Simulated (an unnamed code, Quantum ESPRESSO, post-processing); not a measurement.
# Thickness dependence of 2H-MoTe2, part 3 of 7

Wanted: polarisability and band edges of 2H-MoTe2, layer by layer.

Quantum ESPRESSO 7.5; plane-wave DFT, PBE, PseudoDojo norm-conserving pseudopotentials; geometry by the unnamed code with PAW datasets.

So far. Step 3 (SCF with pw.x, 1 layer: no field): The run needed 13 iterations to bring the estimated error under 1e-09 Ry; the largest force on any atom, held or free, is 0.06 eV/Å. Step 6 (Electrostatic potential, 1 layer): The slope in the vacuum is 0.100 eV/Å for an applied 0.10 V/Å, as it should be.

## Step 7: Band structure, 1 layer: no field

A bands run reads the converged density and follows the path given under K_POINTS.

Input file n1.f0.bands.in:

```
&control
  prefix = 'n1.f0.bands'
  outdir = './out'
  pseudo_dir = './pseudo'
  calculation = 'bands'
  tefield = .true.
  dipfield = .true.
/
&system
  ibrav = 0
  nat = 3
  ntyp = 2
  ecutwfc = 72
  ecutrho = 288
  occupations = 'smearing'
  smearing = 'fd'
  degauss = 0.004
  edir = 3
  emaxpos = 0.97
  eopreg = 0.04
  eamp = 0.0
  nbnd = 27
/
&electrons
  conv_thr = 1e-07
  mixing_beta = 0.4
  electron_maxstep = 120
  mixing_mode = 'local-TF'
/
ATOMIC_SPECIES
  Te  127.6000  Te.dojo-sr-pbe-0.4.1-standard.upf
  Mo  95.9500  Mo.dojo-sr-pbe-0.4.1-standard.upf
CELL_PARAMETERS angstrom
  3.55494347041317 -0.00000000000000 0.00000000000000
  -1.77747173520659 3.07867135439542 -0.00000000000000
  0.00000000000000 -0.00000000000000 20.77410263060000
ATOMIC_POSITIONS crystal
  Te  0.333333333333 0.666666666667 0.412969468806
  Mo  0.000000000000 -0.000000000000 0.500000013302
  Te  0.333333333333 0.666666666667 0.587030517892
K_POINTS crystal_b
4
  0.0000000000 0.0000000000 0.0000000000 12
  0.5000000000 0.0000000000 0.0000000000 12
  0.3333333333 0.3333333333 0.0000000000 12
  0.0000000000 0.0000000000 0.0000000000 1
```

The run is started by

```sh
$ cp -r out/n1.f0.save out/n1.f0.bands.save
$ cp out/n1.f0.xml out/n1.f0.bands.xml
$ OMP_NUM_THREADS=1 mpirun -n 4 pw.x -nk 4 -in n1.f0.bands.in > n1.f0.bands.out
```

What it wrote:

```text
[banner, memory and clock lines left out]
Program PWSCF v.7.5 starts

          URL

     Presently no symmetry can be used with electric field

     Atomic positions and unit cell read from directory:
     ./out/n1.f0.bands.save/

     G-vector sticks info

     bravais-lattice index     =            0
     lattice parameter (alat)  =       6.7179  a.u.
     unit-cell volume          =    1534.3163 (a.u.)^3
     number of atoms/cell      =            3
     number of atomic types    =            2
     number of electrons       =        46.00
     number of Kohn-Sham states=           27
     kinetic-energy cutoff     =      72.0000  Ry
     charge density cutoff     =     288.0000  Ry
     Exchange-correlation= PBE
                           (   1   4   3   4   0   0   0)

     celldm(1)=   6.717870  celldm(2)=   0.000000  celldm(3)=   0.000000
     celldm(4)=   0.000000  celldm(5)=   0.000000  celldm(6)=   0.000000

     crystal axes: (cart. coord. in units of alat)
               a(1) = (   1.000000  -0.000000   0.000000 )
               a(2) = (  -0.500000   0.866025  -0.000000 )
               a(3) = (   0.000000  -0.000000   5.843722 )

     reciprocal axes: (cart. coord. in units 2 pi/alat)
               b(1) = (  1.000000  0.577350  0.000000 )
               b(2) = (  0.000000  1.154701  0.000000 )
               b(3) = (  0.000000  0.000000  0.171124 )

     PseudoPot. # 1 for Te read from file:
     ./pseudo/Te.dojo-sr-pbe-0.4.1-standard.upf
     Pseudo is Norm-conserving + core correction, Zval = 16.0
     Generated using ONCVPSP code by D. R. Hamann
     Using radial grid of 1294 points,  6 beta functions with:
                l(1) =   0
                l(2) =   0
                l(3) =   1
                l(4) =   1
                l(5) =   2
                l(6) =   2

     PseudoPot. # 2 for Mo read from file:
     ./pseudo/Mo.dojo-sr-pbe-0.4.1-standard.upf
     Pseudo is Norm-conserving + core correction, Zval = 14.0
     Generated using ONCVPSP code by D. R. Hamann
     Using radial grid of 1640 points,  6 beta functions with:
                l(1) =   0
                l(2) =   0
                l(3) =   1
                l(4) =   1
                l(5) =   2
                l(6) =   2

     atomic species   valence    mass     pseudopotential
     Te               16.00   127.60000     Te( 1.00)
     Mo               14.00    95.95000     Mo( 1.00)

     No symmetry found

   Cartesian axes

     site n.     atom                  positions (alat units)
         1        Te     tau(   1) = (  -0.0000000   0.5773503   2.4132789  )
         2        Mo     tau(   2) = (   0.0000000  -0.0000000   2.9218613  )
         3        Te     tau(   3) = (  -0.0000000   0.5773503   3.4304434  )

     number of k points=    37  Fermi-Dirac smearing, width (Ry)=  0.0040
                       cart. coord. in units 2pi/alat
        k(    1) = (   0.0000000   0.0000000   0.0000000), wk =   0.0540541
        k(    2) = (   0.0416667   0.0240563   0.0000000), wk =   0.0540541
        k(    3) = (   0.0833333   0.0481125   0.0000000), wk =   0.0540541
        k(    4) = (   0.1250000   0.0721688   0.0000000), wk =   0.0540541
        k(    5) = (   0.1666667   0.0962250   0.0000000), wk =   0.0540541
        k(    6) = (   0.2083333   0.1202813   0.0000000), wk =   0.0540541
        k(    7) = (   0.2500000   0.1443376   0.0000000), wk =   0.0540541
        k(    8) = (   0.2916667   0.1683938   0.0000000), wk =   0.0540541
        k(    9) = (   0.3333333   0.1924501   0.0000000), wk =   0.0540541
        k(   10) = (   0.3750000   0.2165064   0.0000000), wk =   0.0540541
        k(   11) = (   0.4166667   0.2405626   0.0000000), wk =   0.0540541
        k(   12) = (   0.4583333   0.2646189   0.0000000), wk =   0.0540541
        k(   13) = (   0.5000000   0.2886751   0.0000000), wk =   0.0540541
        k(   14) = (   0.4861111   0.3127314   0.0000000), wk =   0.0540541
        k(   15) = (   0.4722222   0.3367877   0.0000000), wk =   0.0540541
        k(   16) = (   0.4583333   0.3608439   0.0000000), wk =   0.0540541
        k(   17) = (   0.4444444   0.3849002   0.0000000), wk =   0.0540541
        k(   18) = (   0.4305556   0.4089564   0.0000000), wk =   0.0540541
        k(   19) = (   0.4166667   0.4330127   0.0000000), wk =   0.0540541
        k(   20) = (   0.4027778   0.4570690   0.0000000), wk =   0.0540541
        k(   21) = (   0.3888889   0.4811252   0.0000000), wk =   0.0540541
        k(   22) = (   0.3750000   0.5051815   0.0000000), wk =   0.0540541
        k(   23) = (   0.3611111   0.5292377   0.0000000), wk =   0.0540541
        k(   24) = (   0.3472222   0.5532940   0.0000000), wk =   0.0540541
        k(   25) = (   0.3333333   0.5773503   0.0000000), wk =   0.0540541
        k(   26) = (   0.3055556   0.5292377   0.0000000), wk =   0.0540541
        k(   27) = (   0.2777778   0.4811252   0.0000000), wk =   0.0540541
        k(   28) = (   0.2500000   0.4330127   0.0000000), wk =   0.0540541
        k(   29) = (   0.2222222   0.3849002   0.0000000), wk =   0.0540541
        k(   30) = (   0.1944444   0.3367877   0.0000000), wk =   0.0540541
        k(   31) = (   0.1666667   0.2886751   0.0000000), wk =   0.0540541
        k(   32) = (   0.1388889   0.2405626   0.0000000), wk =   0.0540541
        k(   33) = (   0.1111111   0.1924501   0.0000000), wk =   0.0540541
        k(   34) = (   0.0833333   0.1443376   0.0000000), wk =   0.0540541
        k(   35) = (   0.0555556   0.0962250   0.0000000), wk =   0.0540541
        k(   36) = (   0.0277778   0.0481125   0.0000000), wk =   0.0540541
        k(   37) = (   0.0000000   0.0000000   0.0000000), wk =   0.0540541

     Dense  grid:   126453 G-vectors     FFT dimensions: (  40,  40, 216)

     The potential is recalculated from file :
     ./out/n1.f0.bands.save/charge-density

     Adding external electric field

     Computed dipole along edir(3) :
        Dipole               -0.0000 Ry au,         -0.0000 Debye
        Dipole field         -0.0000 Ry au,

        Potential amp.        0.0000 Ry
        Total length         37.6871 bohr

     Starting wfcs are   28 randomized atomic wfcs

     Band Structure Calculation
     Davidson diagonalization with overlap

     ethr =  2.17E-10,  avg # of iterations = 20.1

     End of band structure calculation

          k = 0.0000 0.0000 0.0000 ( 15809 PWs)   bands (ev):

   -59.8315 -35.6722 -35.6722 -35.6619 -35.6619 -35.6100 -35.6100 -35.5998
   -35.5998 -35.5897 -35.5811 -33.9764 -33.8469 -33.8469 -11.6676 -10.7313
    -4.0267  -0.8248  -0.7570  -0.7570   0.0127   0.0127   0.4412   3.9207
     3.9207   4.1845   4.1845

[...]
2.5725   4.0830   4.5081

          k = 0.5000 0.2887 0.0000 ( 15814 PWs)   bands (ev):

   -59.8237 -35.6808 -35.6621 -35.6512 -35.6435 -35.6201 -35.6176 -35.6129
   -35.6015 -35.5828 -35.5705 -33.9718 -33.9153 -33.8700  -9.7467  -9.4438
    -4.4567  -3.6048  -2.4011  -1.3848  -0.7294   0.1592   0.5630   2.2802
     2.6039   4.1328   4.5110

          k = 0.4861 0.3127 0.0000 ( 15844 PWs)   bands (ev):

   -59.8237 -35.6807 -35.6620 -35.6512 -35.6436 -35.6201 -35.6180 -35.6125
   -35.6016 -35.5828 -35.5705 -33.9716 -33.9151 -33.8706  -9.7427  -9.4407
    -4.4473  -3.6025  -2.3980  -1.4002  -0.7263   0.0946   0.5795   2.2854
     2.6073   4.1434   4.4401

          k = 0.4722 0.3368 0.0000 ( 15856 PWs)   bands (ev):

   -59.8236 -35.6804 -35.6616 -35.6513 -35.6440 -35.6199 -35.6189 -35.6117
   -35.6017 -35.5828 -35.5705 -33.9708 -33.9148 -33.8723  -9.7310  -9.4316
    -4.4191  -3.5959  -2.3890  -1.4437  -0.7187  -0.0727   0.6093   2.2979
     2.6198   4.1611   4.2728

          k = 0.4583 0.3608 0.0000 ( 15857 PWs)   bands (ev):

   -59.8235 -35.6799 -35.6611 -35.6514 -35.6446 -35.6200 -35.6196 -35.6107
   -35.6020 -35.5829 -35.5705 -33.9694 -33.9143 -33.8750  -9.7119  -9.4169
    -4.3725  -3.5858  -2.3750  -1.5095  -0.7105  -0.3074   0.6343   2.3084
     2.6476   3.9982   4.2531

          k = 0.4444 0.3849 0.0000 ( 15853 PWs)   bands (ev):

   -59.8235 -35.6793 -35.6605 -35.6515 -35.6454 -35.6213 -35.6193 -35.6096
   -35.6023 -35.5829 -35.5704 -33.9676 -33.9135 -33.8785  -9.6863  -9.3971
    -4.3077  -3.5733  -2.3577  -1.5900  -0.7057  -0.5860   0.6539   2.3063
     2.6978   3.7523   4.3225

          k = 0.4306 0.4090 0.0000 ( 15865 PWs)   bands (ev):

   -59.8233 -35.6786 -35.6597 -35.6517 -35.6464 -35.6225 -35.6189 -35.6086
   -35.6027 -35.5830 -35.5704 -33.9653 -33.9127 -33.8829  -9.6553  -9.3732
    -4.2254  -3.5604  -2.3398  -1.6778  -0.8899  -0.7072   0.6726   2.2859
     2.7723   3.5159   4.4081

          k = 0.4167 0.4330 0.0000 ( 15843 PWs)   bands (ev):

   -59.8232 -35.6779 -35.6588 -35.6518 -35.6474 -35.6237 -35.6185 -35.6077
   -35.6032 -35.5831 -35.5703 -33.9627 -33.9117 -33.8878  -9.6202  -9.3465
    -4.1265  -3.5489  -2.3260  -1.7656  -1.2011  -0.7162   0.6949   2.2481
     2.8665   3.3052   4.5014

          k = 0.4028 0.4571 0.0000 ( 15865 PWs)   bands (ev):

   -59.8231 -35.6771 -35.6580 -35.6518 -35.6483 -35.6248 -35.6181 -35.6068
   -35.6036 -35.5832 -35.5702 -33.9599 -33.9107 -33.8930  -9.5829  -9.3182
    -4.0123  -3.5412  -2.3255  -1.8469  -1.4997  -0.7326   0.7236   2.1970
     2.9729   3.1278   4.5957

          k = 0.3889 0.4811 0.0000 ( 15869 PWs)   bands (ev):

   -59.8230 -35.6764 -35.6572 -35.6518 -35.6492 -35.6258 -35.6178 -35.6061
   -35.6040 -35.5833 -35.5702 -33.9570 -33.9098 -33.8983  -9.5456  -9.2903
    -3.8847  -3.5388  -2.3595  -1.9160  -1.7549  -0.7549   0.7594   2.1375
     2.9868   3.0840   4.6846

          k = 0.3750 0.5052 0.0000 ( 15895 PWs)   bands (ev):

   -59.8229 -35.6759 -35.6566 -35.6517 -35.6499 -35.6267 -35.6175 -35.6056
   -35.6044 -35.5833 -35.5701 -33.9542 -33.9090 -33.9031  -9.5110  -9.2646
    -3.7472  -3.5422  -2.4635  -1.9689  -1.9216  -0.7801   0.8003   2.0755
     2.8825   3.1912   4.7620

          k = 0.3611 0.5292 0.0000 ( 15899 PWs)   bands (ev):

   -59.8228 -35.6755 -35.6561 -35.6516 -35.6505 -35.6273 -35.6173 -35.6051
   -35.6046 -35.5834 -35.5700 -33.9518 -33.9083 -33.9072  -9.4821  -9.2435
    -3.6074  -3.5501  -2.6325  -2.0042  -1.9922  -0.8042   0.8411   2.0187
     2.8129   3.2841   4.8222

          k = 0.3472 0.5533 0.0000 ( 15909 PWs)   bands (ev):

   -59.8227 -35.6752 -35.6559 -35.6514 -35.6508 -35.6277 -35.6171 -35.6049
   -35.6048 -35.5834 -35.5700 -33.9503 -33.9098 -33.9078  -9.4623  -9.2292
    -3.5588  -3.4851  -2.7963  -2.0229  -2.0130  -0.8223   0.8729   1.9771
     2.7745   3.3501   4.8606

          k = 0.3333 0.5774 0.0000 ( 15903 PWs)   bands (ev):

   -59.8227 -35.6752 -35.6558 -35.6514 -35.6509 -35.6279 -35.6171 -35.6049
   -35.6048 -35.5834 -35.5700 -33.9497 -33.9108 -33.9077  -9.4549  -9.2239
    -3.5631  -3.4304  -2.8688  -2.0283  -2.0164  -0.8294   0.8856   1.9614
     2.7629   3.3750   4.8738

          k = 0.3056 0.5292 0.0000 ( 15905 PWs)   bands (ev):

   -59.8228 -35.6753 -35.6561 -35.6517 -35.6506 -35.6273 -35.6172 -35.6051
   -35.6046 -35.5834 -35.5701 -33.9511 -33.9084 -33.9076  -9.4903  -9.2484
    -3.5663  -3.5340  -2.6469  -2.0152  -2.0146  -0.7941   0.8307   2.0266
     2.7986   3.2641   4.8217

          k = 0.2778 0.4811 0.0000 ( 15887 PWs)   bands (ev):

   -59.8231 -35.6755 -35.6569 -35.6527 -35.6501 -35.6259 -35.6173 -35.6059
   -35.6041 -35.5834 -35.5704 -33.9524 -33.9109 -33.9002  -9.6064  -9.3269
    -3.6834  -3.4210  -2.2890  -1.9977  -1.9890  -0.6825   0.7018   2.1762
     2.8751   2.9763   4.6843

          k = 0.2500 0.4330 0.0000 ( 15833 PWs)   bands (ev):

   -59.8237 -35.6752 -35.6584 -35.6540 -35.6497 -35.6238 -35.6172 -35.6071
   -35.6035 -35.5835 -35.5710 -33.9506 -33.9152 -33.8915  -9.8033  -9.4587
    -3.6541  -3.2025  -2.1954  -1.9500  -1.7270  -0.5086   0.5726   2.3032
     2.6594   2.9442   4.5149

          k = 0.2222 0.3849 0.0000 ( 15825 PWs)   bands (ev):

   -59.8245 -35.6743 -35.6603 -35.6556 -35.6499 -35.6215 -35.6165 -35.6083
   -35.6027 -35.5838 -35.5719 -33.9444 -33.9213 -33.8826 -10.0624  -9.6319
    -3.4904  -2.8815  -2.3062  -1.8829  -1.3084  -0.3043   0.4803   2.2385
     2.5511   2.9611   4.3790

          k = 0.1944 0.3368 0.0000 ( 15821 PWs)   bands (ev):

   -59.8255 -35.6728 -35.6625 -35.6576 -35.6507 -35.6191 -35.6152 -35.6094
   -35.6021 -35.5843 -35.5732 -33.9339 -33.9291 -33.8743 -10.3556  -9.8293
    -3.2627  -2.4856  -2.4418  -1.7659  -0.9109  -0.1034   0.4039   2.1331
     2.5988   2.9111   4.3126

          k = 0.1667 0.2887 0.0000 ( 15823 PWs)   bands (ev):

   -59.8266 -35.6709 -35.6648 -35.6601 -35.6522 -35.6168 -35.6131 -35.6101
   -35.6014 -35.5851 -35.5747 -33.9379 -33.9197 -33.8670 -10.6550 -10.0327
    -3.1606  -2.4162  -2.0780  -1.5606  -0.5867   0.0647   0.3133   2.1935
     2.6931   2.8336   4.2938

          k = 0.1389 0.2406 0.0000 ( 15807 PWs)   bands (ev):

   -59.8278 -35.6687 -35.6669 -35.6628 -35.6541 -35.6148 -35.6106 -35.6105
   -35.6009 -35.5861 -35.5762 -33.9473 -33.9033 -33.8607 -10.9380 -10.2265
    -3.3030  -2.1182  -1.7517  -1.2168  -0.4114   0.1781   0.2626   2.3860
     2.7992   2.8958   4.2731

          k = 0.1111 0.1925 0.0000 ( 15779 PWs)   bands (ev):

   -59.8290 -35.6687 -35.6665 -35.6656 -35.6564 -35.6131 -35.6107 -35.6075
   -35.6005 -35.5872 -35.5778 -33.9564 -33.8864 -33.8556 -11.1876 -10.3987
    -3.5218  -1.7269  -1.5005  -0.8013  -0.4337   0.2246   0.3151   2.6678
     2.8739   3.2211   4.2178

          k = 0.0833 0.1443 0.0000 ( 15775 PWs)   bands (ev):

   -59.8300 -35.6702 -35.6682 -35.6646 -35.6585 -35.6117 -35.6106 -35.6045
   -35.6002 -35.5882 -35.5791 -33.9645 -33.8707 -33.8518 -11.3922 -10.5402
    -3.7280  -1.3481  -1.2718  -0.5466  -0.4348   0.2050   0.3879   3.0549
     3.0950   3.5872   4.1276

          k = 0.0556 0.0962 0.0000 ( 15723 PWs)   bands (ev):

   -59.8308 -35.6713 -35.6703 -35.6631 -35.6603 -35.6107 -35.6103 -35.6020
   -35.5999 -35.5890 -35.5802 -33.9709 -33.8580 -33.8490 -11.5436 -10.6452
    -3.8898  -1.0602  -1.0357  -0.6571  -0.1766   0.1361   0.4267   3.4348
     3.5242   3.9043   4.0273

          k = 0.0278 0.0481 0.0000 ( 15727 PWs)   bands (ev):

   -59.8313 -35.6720 -35.6717 -35.6622 -35.6615 -35.6102 -35.6101 -35.6004
   -35.5998 -35.5896 -35.5808 -33.9750 -33.8497 -33.8474 -11.6364 -10.7096
    -3.9919  -0.8932  -0.8293  -0.7312  -0.0325   0.0531   0.4391   3.7725
     3.9497   3.9723   4.1127

          k = 0.0000 0.0000 0.0000 ( 15809 PWs)   bands (ev):

   -59.8315 -35.6722 -35.6722 -35.6619 -35.6619 -35.6100 -35.6100 -35.5998
   -35.5998 -35.5897 -35.5811 -33.9764 -33.8469 -33.8469 -11.6676 -10.7313
    -4.0267  -0.8248  -0.7570  -0.7570   0.0127   0.0127   0.4412   3.9207
     3.9207   4.1845   4.1845

     XML data file, pseudopotentials, collected wavefunctions

```

Read from the output:

- dipole along the normal: 0 e·Å
- valence top, on the run's zero: 0.8856 eV
- conduction bottom, on the run's zero: 1.961 eV

Band numbers count within the set of bands kept for display. The electronic bands at the labelled points (eV, zero at the highest filled level of the SCF mesh; v1 is the highest filled band, c1 the lowest empty one):

```csv
point,v4,v3,v2,v1,c1,c2,c3,c4
Γ,-1.64,-0.87,-0.87,-0.44,3.03,3.03,3.30,3.30
halfway,-1.67,-1.14,-1.03,-0.76,1.50,2.13,2.20,3.46
M,-2.27,-1.62,-0.73,-0.32,1.39,1.72,3.25,3.63
halfway,-2.65,-2.09,-1.60,-0.19,1.36,1.98,2.42,3.62
K,-2.91,-2.90,-1.72,0.00,1.08,1.88,2.49,3.99
halfway,-2.45,-1.47,-0.82,-0.57,1.31,1.81,1.95,3.41
Γ,-1.64,-0.87,-0.87,-0.44,3.03,3.03,3.30,3.30
```

Along this path the valence top lies at K and the conduction bottom at K.

## Step 8: Polarisability from the dipole between 0 and 0.1 V/A, 1 layer

Read from the output:

```
change of slope in the vacuum : 0.09999 eV/Å
polarisability a cell         : 5.484 Å³
sheet polarisability 4πα/A    : 6.297 Å
```

Change of the potential energy, second field less first against z:

```csv
z (Å),"change of the potential energy, second field less first (eV)"
0.0,-0.361
0.5,-0.673
1.0,-0.623
1.5,-0.573
2.0,-0.523
2.5,-0.473
3.0,-0.423
3.5,-0.373
4.0,-0.323
4.5,-0.273
5.0,-0.224
5.5,-0.174
6.0,-0.127
6.5,-0.0824
7.0,-0.0456
7.5,-0.0217
8.0,-0.0109
8.5,-0.00589
9.0,-0.00376
9.5,-0.00345
10.0,-0.00208
10.5,6.3e-4
11.0,0.00291
11.5,0.00340
12.0,0.00431
12.5,0.00769
13.0,0.0146
13.5,0.0310
14.0,0.0618
14.5,0.103
15.0,0.149
15.5,0.198
16.0,0.248
16.5,0.297
17.0,0.347
17.5,0.397
18.0,0.447
18.5,0.497
19.0,0.547
19.5,0.597
20.0,0.647
20.5,0.0891
```

[end of part 3 of 7]

[Logs are printed without paths, hosts, clocks, repeated set-up lines and the standing remarks that a program may print on its own settings, such as how far it seeks lower states.]

[Hosts, paths, dates, database ids (printed as entryN), source tags and the programs' standing remarks are cut or masked in the printed files.]

[Maps of the electrostatic potential energy from the unnamed code leave out the sawtooth potential of an applied field or a dipole correction, so their vacuum need not be flat; planar profiles and work functions include it.]
